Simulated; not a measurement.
# ThSi2 (AlB2 type): zero-pressure volume and bulk modulus with PBEsol + D3(BJ), part 2 of 2

Aim: take the cell of ThSi2 (AlB2 type) to zero pressure with PBEsol + D3(BJ), then fit an equation of state.

DFT PBEsol + D3(BJ), scalar-relativistic, plane waves, PAW. Earlier steps stand in the parts before.

## (5) Volume × 1.02 of the new zero

input.yaml

```yaml
crystal:
  lattice:
    - [4.0809988129, 0.0, 0.0]
    - [-2.0404994064, 3.5342486447, 0.0]
    - [0.0, 0.0, 4.0849751161]
  atoms:
    - { symbol: Th, position: [0.0, 0.0, 0.0] }
    - { symbol: Si, position: [0.3333333333, 0.6666666667, 0.5] }
    - { symbol: Si, position: [0.6666666667, 0.3333333333, 0.5] }
basis:
  ecutwfc: 420
  ecutrho_ratio: 4
kpoints:
  mp_grid: { grid: [8, 8, 6] }
hamiltonian:
  xc: pbesol
  dispersion: d3bj
scf:
  occupations: { method: gaussian, width: 0.05 }
output:
  forces: true
  stress: true
  eigenvalues: true
relax:
  f_tol: 0.01
  max_steps: 40
  cell: { stress_tol: 0.1, fix: [volume] }
```

Launch:

```sh
dft run input.yaml --threads 4 --pin off --max-ram 6144MiB --backend cpu --events-out ev --progress --plain --runs-dir out
```

Log, shortened:

```text
Warning: RAYON_NUM_THREADS=4 ignored (pool sized by the plan → 4); use --threads N
[...]
Pseudopotentials: kind: paw
Pseudopotential: Th, paw, valence charge 12, recommended cutoff 420 eV (normal), Th.paw
Pseudopotential: Si, paw, valence charge 4, recommended cutoff 420 eV (normal), Si.paw
Functional definition: PBEsol
[...]
Crystal: 3 atoms, lattice volume = 58.919 Å³
Basis set: ecut = 420 eV, 1177 PW (Γ), exchange–correlation on 60×60×60 points (8 copies of the dense FFT grid, shifted against one another)
Bands: 14, of which v1, the nominal top of the filled ones, is band 10 counted from 1 (9 counted from 0)
Symmetry: 24 space group operations
Space group: P6/mmm (ITA 191), of the structure as read, at distance tolerance 3.9e-5 Å
k-points: 40 of 384
[...]
SCF iter   1: F=—  HF=-14302.606076 eV  |F-HF|=—  |Δ(HF+E_count)|=         —  Δρ=4.05e-3  dr2=1.35e-2  ethr=1.77e-3  ⟨swp⟩=5.4  Hψ=3222  notcnv=0
[...]
--- Stress (GPa, compression-positive) ---
       -2.507516       0.000000       0.000000
        0.000000      -2.507516       0.000000
        0.000000       0.000000      -2.478509
  P = ⅓ Tr σ = -2.4978 GPa (-24.978 kbar)
--- Band table (eV; the first three rows and the last of 40) ---
  k-point 0: bands = ["-25.6006", "-3.6013", "-3.3838", "-3.3838", "1.7136", "10.0477", "10.0477", "11.4632", "11.6961", "11.7643", "13.9805", "13.9805", "15.4717", "15.4717"]
[...]
--- Relaxed structure (1 steps of the walk, 1 accepted, 1 SCFs on fresh bases) ---
  F+E_penalty+E_count = -14302.60154315 eV   max|allowed force component| = 3.701e-17 eV/Å   (the final SCF, on the basis selected at the relaxed cell)
  cell:  # Å, volume = 58.9187 Å³
    - [4.080998812850615, -2.8867537438680797e-11, 0.0]
    - [-2.0404994064003077, 3.534248644757202, 0.0]
    - [0.0, 0.0, 4.0849751161]
  atoms:
    - { symbol: Th, position: [0.0, 0.0, 0.0] }
    - { symbol: Si, position: [0.3333333333333333, 0.6666666666666666, 0.5] }
    - { symbol: Si, position: [0.6666666666666666, 0.3333333333333333, 0.5] }
```

It took 1.6 s on 4 threads of Arm Neoverse V1, shared host; peak memory 0.39 GiB.

The steps of the relaxation:

```tsv
step	energy from step 1 (meV/atom)	largest force component (eV/Å)	pressure (GPa)	volume (Å³/atom)
1	0.0	0.000	-2.50	19.640
2	0.0	0.000	-2.50	19.640
```

Step 1 is the start. Step 2 repeats the geometry before it on a plane-wave basis chosen anew for the final cell, which leaves the energy as it was. The run keeps the 24 symmetry operations that it found, so it can't reach a distortion that breaks them.

In short: volume 19.640 Å³/atom, pressure -2.50 GPa, a metal on this mesh.

## (6) Volume × 1.04 of the new zero

Edit input.yaml of step 5 so:

```diff
@@ -2,5 +2,5 @@
   lattice:
-    - [4.0809988129, 0.0, 0.0]
-    - [-2.0404994064, 3.5342486447, 0.0]
-    - [0.0, 0.0, 4.0849751161]
+    - [4.1074995477, 0.0, 0.0]
+    - [-2.0537497738, 3.5571989544, 0.0]
+    - [0.0, 0.0, 4.1115016718]
   atoms:
```

Launch:

```sh
dft run input.yaml --threads 4 --pin off --max-ram 6144MiB --backend cpu --events-out ev --progress --plain --runs-dir out
```

Log, shortened:

```text
Warning: RAYON_NUM_THREADS=4 ignored (pool sized by the plan → 4); use --threads N
[...]
Pseudopotentials: kind: paw
Pseudopotential: Th, paw, valence charge 12, recommended cutoff 420 eV (normal), Th.paw
Pseudopotential: Si, paw, valence charge 4, recommended cutoff 420 eV (normal), Si.paw
Functional definition: PBEsol
[...]
Crystal: 3 atoms, lattice volume = 60.074 Å³
Basis set: ecut = 420 eV, 1177 PW (Γ), exchange–correlation on 60×60×60 points (8 copies of the dense FFT grid, shifted against one another)
Bands: 14, of which v1, the nominal top of the filled ones, is band 10 counted from 1 (9 counted from 0)
Symmetry: 24 space group operations
Space group: P6/mmm (ITA 191), of the structure as read, at distance tolerance 3.9e-5 Å
k-points: 40 of 384
[...]
SCF iter   1: F=—  HF=-14302.580314 eV  |F-HF|=—  |Δ(HF+E_count)|=         —  Δρ=4.03e-3  dr2=1.41e-2  ethr=1.77e-3  ⟨swp⟩=5.3  Hψ=3227  notcnv=0
[...]
--- Stress (GPa, compression-positive) ---
       -4.725338      -0.000000       0.000000
       -0.000000      -4.725338      -0.000000
        0.000000      -0.000000      -4.669147
  P = ⅓ Tr σ = -4.7066 GPa (-47.066 kbar)
--- Band table (eV; the first three rows and the last of 40) ---
  k-point 0: bands = ["-25.9653", "-3.9391", "-3.7411", "-3.7411", "1.5227", "9.8094", "9.8094", "11.2297", "11.3972", "11.4304", "13.6869", "13.6869", "15.1492", "15.1492"]
[...]
--- Relaxed structure (1 steps of the walk, 1 accepted, 1 SCFs on fresh bases) ---
  F+E_penalty+E_count = -14302.57543688 eV   max|allowed force component| = 1.604e-16 eV/Å   (the final SCF, on the basis selected at the relaxed cell)
  cell:  # Å, volume = 60.0739 Å³
    - [4.107499547733895, -2.886755491894183e-11, 0.0]
    - [-2.0537497738419477, 3.5571989543850795, 0.0]
    - [0.0, 0.0, 4.1115016718]
  atoms:
    - { symbol: Th, position: [0.0, 0.0, 0.0] }
    - { symbol: Si, position: [0.3333333333333333, 0.6666666666666666, 0.5000000000000001] }
    - { symbol: Si, position: [0.6666666666666666, 0.3333333333333333, 0.5000000000000001] }
```

It took 1.6 s on 4 threads of Arm Neoverse V1, shared host; peak memory 0.39 GiB.

Relaxation path:

```tsv
step	energy from step 1 (meV/atom)	largest force component (eV/Å)	pressure (GPa)	volume (Å³/atom)
1	0.0	0.000	-4.71	20.025
2	0.0	0.000	-4.71	20.025
```

Step 1 is the start. Step 2 repeats the geometry before it on a plane-wave basis chosen anew for the final cell, which leaves the energy as it was. The run keeps the 24 symmetry operations that it found, so it can't reach a distortion that breaks them.

Read off: volume 20.025 Å³/atom, pressure -4.71 GPa, metallic.

## (7) Volume × 1.06 of the new zero

Edit input.yaml of step 6 so:

```diff
@@ -2,5 +2,5 @@
   lattice:
-    - [4.1074995477, 0.0, 0.0]
-    - [-2.0537497738, 3.5571989544, 0.0]
-    - [0.0, 0.0, 4.1115016718]
+    - [4.1336626706, 0.0, 0.0]
+    - [-2.0668313353, 3.5798568834, 0.0]
+    - [0.0, 0.0, 4.1376902866]
   atoms:
```

Launch:

```sh
dft run input.yaml --threads 4 --pin off --max-ram 6144MiB --backend cpu --events-out ev --progress --plain --runs-dir out
```

Log, shortened:

```text
Warning: RAYON_NUM_THREADS=4 ignored (pool sized by the plan → 4); use --threads N
[...]
Pseudopotentials: kind: paw
Pseudopotential: Th, paw, valence charge 12, recommended cutoff 420 eV (normal), Th.paw
Pseudopotential: Si, paw, valence charge 4, recommended cutoff 420 eV (normal), Si.paw
Functional definition: PBEsol
[...]
Crystal: 3 atoms, lattice volume = 61.229 Å³
Basis set: ecut = 420 eV, 1177 PW (Γ), exchange–correlation on 60×60×60 points (8 copies of the dense FFT grid, shifted against one another)
Bands: 14, of which v1, the nominal top of the filled ones, is band 10 counted from 1 (9 counted from 0)
Symmetry: 24 space group operations
Space group: P6/mmm (ITA 191), of the structure as read, at distance tolerance 3.9e-5 Å
k-points: 40 of 384
[...]
SCF iter   1: F=—  HF=-14302.539029 eV  |F-HF|=—  |Δ(HF+E_count)|=         —  Δρ=3.98e-3  dr2=1.44e-2  ethr=1.77e-3  ⟨swp⟩=5.3  Hψ=3224  notcnv=0
[...]
  atom   3  Si     0.00000000     0.00000000     0.00000000
[...]
--- Stress (GPa, compression-positive) ---
       -6.715212       0.000000      -0.000000
       -0.000000      -6.715212      -0.000000
       -0.000000      -0.000000      -6.652903
  P = ⅓ Tr σ = -6.6944 GPa (-66.944 kbar)
--- Band table (eV; the first three rows and the last of 40) ---
  k-point 0: bands = ["-26.3191", "-4.2675", "-4.0874", "-4.0874", "1.3399", "9.5798", "9.5798", "11.0037", "11.1055", "11.1105", "13.4029", "13.4029", "14.8359", "14.8359"]
[...]
--- Relaxed structure (1 steps of the walk, 1 accepted, 1 SCFs on fresh bases) ---
  F+E_penalty+E_count = -14302.53419800 eV   max|allowed force component| = 4.934e-17 eV/Å   (the final SCF, on the basis selected at the relaxed cell)
  cell:  # Å, volume = 61.2292 Å³
    - [4.133662670591325, 0.0, 0.0]
    - [-2.0668313352956624, 3.579856883407513, 0.0]
    - [0.0, 0.0, 4.1376902866]
  atoms:
    - { symbol: Th, position: [0.0, 0.0, 0.0] }
    - { symbol: Si, position: [0.3333333333333333, 0.6666666666666666, 0.5] }
    - { symbol: Si, position: [0.6666666666666666, 0.3333333333333333, 0.5] }
```

Wall time 1.6 s (4 threads of Arm Neoverse V1, shared host); peak memory 0.39 GiB.

How the relaxation went:

```tsv
step	energy from step 1 (meV/atom)	largest force component (eV/Å)	pressure (GPa)	volume (Å³/atom)
1	0.0	0.000	-6.69	20.410
2	0.0	0.000	-6.69	20.410
```

Step 1 is the start. Step 2 repeats the geometry before it on a plane-wave basis chosen anew for the final cell, which leaves the energy as it was.

Result: volume 20.410 Å³/atom, pressure -6.69 GPa, metallic.

## (8) Volume × 1.08 of the new zero

Edit input.yaml of step 7 so:

```diff
@@ -2,5 +2,5 @@
   lattice:
-    - [4.1336626706, 0.0, 0.0]
-    - [-2.0668313353, 3.5798568834, 0.0]
-    - [0.0, 0.0, 4.1376902866]
+    - [4.159498733, 0.0, 0.0]
+    - [-2.0797493665, 3.6022315698, 0.0]
+    - [0.0, 0.0, 4.1635515223]
   atoms:
```

Launch:

```sh
dft run input.yaml --threads 4 --pin off --max-ram 6144MiB --backend cpu --events-out ev --progress --plain --runs-dir out
```

Log, shortened:

```text
Warning: RAYON_NUM_THREADS=4 ignored (pool sized by the plan → 4); use --threads N
[...]
Pseudopotentials: kind: paw
Pseudopotential: Th, paw, valence charge 12, recommended cutoff 420 eV (normal), Th.paw
Pseudopotential: Si, paw, valence charge 4, recommended cutoff 420 eV (normal), Si.paw
Functional definition: PBEsol
[...]
Crystal: 3 atoms, lattice volume = 62.384 Å³
Basis set: ecut = 420 eV, 1195 PW (Γ), exchange–correlation on 60×60×60 points (8 copies of the dense FFT grid, shifted against one another)
Bands: 14, of which v1, the nominal top of the filled ones, is band 10 counted from 1 (9 counted from 0)
Symmetry: 24 space group operations
Space group: P6/mmm (ITA 191), of the structure as read, at distance tolerance 4.0e-5 Å
k-points: 40 of 384
[...]
SCF iter   1: F=—  HF=-14302.484292 eV  |F-HF|=—  |Δ(HF+E_count)|=         —  Δρ=3.95e-3  dr2=1.47e-2  ethr=1.77e-3  ⟨swp⟩=5.2  Hψ=3192  notcnv=0
[...]
  atom   3  Si     0.00000000    -0.00000000     0.00000000
[...]
--- Stress (GPa, compression-positive) ---
       -8.476821      -0.000000       0.000000
        0.000000      -8.476821       0.000000
        0.000000       0.000000      -8.413741
  P = ⅓ Tr σ = -8.4558 GPa (-84.558 kbar)
--- Band table (eV; the first three rows and the last of 40) ---
  k-point 0: bands = ["-26.6629", "-4.5870", "-4.4239", "-4.4239", "1.1653", "9.3587", "9.3587", "10.7845", "10.7891", "10.8352", "13.1287", "13.1287", "14.5310", "14.5310"]
[...]
--- Relaxed structure (1 steps of the walk, 1 accepted, 1 SCFs on fresh bases) ---
  F+E_penalty+E_count = -14302.47943936 eV   max|allowed force component| = 1.604e-16 eV/Å   (the final SCF, on the basis selected at the relaxed cell)
  cell:  # Å, volume = 62.3845 Å³
    - [4.159498733007399, 0.0, 0.0]
    - [-2.0797493665036995, 3.602231569793593, 0.0]
    - [0.0, 0.0, 4.1635515223]
  atoms:
    - { symbol: Th, position: [0.0, 0.0, 0.0] }
    - { symbol: Si, position: [0.33333333333333337, 0.6666666666666667, 0.5] }
    - { symbol: Si, position: [0.6666666666666667, 0.33333333333333337, 0.5] }
```

Run time: 1.8 s. Hardware: 4 threads of Arm Neoverse V1, shared host; peak memory 0.39 GiB.

Step by step:

```tsv
step	energy from step 1 (meV/atom)	largest force component (eV/Å)	pressure (GPa)	volume (Å³/atom)
1	0.0	0.000	-8.46	20.795
2	0.0	0.000	-8.46	20.795
```

Step 1 is the start. Step 2 repeats the geometry before it on a plane-wave basis chosen anew for the final cell, which leaves the energy as it was.

Result: volume 20.795 Å³/atom, pressure -8.46 GPa, metallic.

## (9) Energy and pressure against volume

Energies have the smearing extrapolated to zero and count from the lowest point.

```tsv
volume (Å³/atom)	energy (meV/atom)	pressure (GPa)
19.254	0.00	-0.05
19.640	3.13	-2.50
20.025	11.83	-4.71
20.410	25.61	-6.69
20.795	43.95	-8.46
```

volume (Å³/atom), energy (meV/atom) and a bar:
```
    19.25        0.0 
    19.64        3.1 ##
    20.02       11.8 ########
    20.41       25.6 #################
    20.79       43.9 ##############################
```

## (10) Summary of results

The summary covers parts 1 to 2.

```
                    quantity                        value
volume nearest zero pressure  19.254 Å³/atom at -0.05 GPa
       gap on the mesh there                 none (metal)
                         fit            no modulus quoted
                 time in all                         13 s
```

**Reading.** The points of this series lie on one side of the minimum, so the fit isn't pinned and no modulus is quoted. Spin–orbit coupling is left out, though the cell holds Th; in elements this heavy it can shift levels and gaps by tenths of an eV.
